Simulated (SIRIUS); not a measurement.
Runs of SIRIUS 7.10.0 on PtS. It takes space group Fm-3m (No. 225, cubic). The conventional cell has a = 5.335 Å, b = 5.335 Å, c = 5.335 Å, α = 90.00°, β = 90.00°, γ = 90.00°. Pt (site symmetry m-3m) has 6 S at 2.67 Å as nearest neighbours. S (site symmetry m-3m) has 6 Pt at 2.67 Å as nearest neighbours. The cell comes from a database or a generator and needn't be the stable form of this composition.

```tsv
potentials or basis	cutoff (eV)	radial cutoff for the potentials' integrals	pseudo rcut	gap on the mesh (eV)	pressure (GPa)
PseudoDojo 0.5 PBE standard (scalar relativistic)	1152	6.5 bohr	6.5 bohr	none	-16.3
PseudoDojo 0.4.1 PBE standard (scalar relativistic)	1152	6.5 bohr	6.5 bohr	none	-16.3
GBRV 1.5 PBE (ultrasoft)	557	-	-	none	-16.7
SG15 1.2 PBE (norm-conserving)	1152	6.5 bohr	6.5 bohr	none	-15.8
SPMS 1.0 PBE (norm-conserving)	1152	6.5 bohr	6.5 bohr	none	-16.3
SSSP 1.3.0 PBE efficiency	828	-	-	none	(a)
```

Alike in all rows: task single point; level PBE; no spin polarisation; cell as given; k mesh 9 × 9 × 9; smearing fermi-dirac 0.05 eV.

Question: Fill in the values left out.

Answer: (a) -16.5.

A k mesh can miss the band edges, and the runs leave out spin-orbit coupling on Pt.

A gap of «none» marks a metal or a gap under the smearing width.

Not every run made on this cell is shown here.

Time and hardware: 6 timed runs behind this (PBE single point; inputs of 2 atoms) took 24 to 77 s of wall time each (median 67 s), on one thread of Arm Neoverse V1. The hosts were shared, so the times are rough.
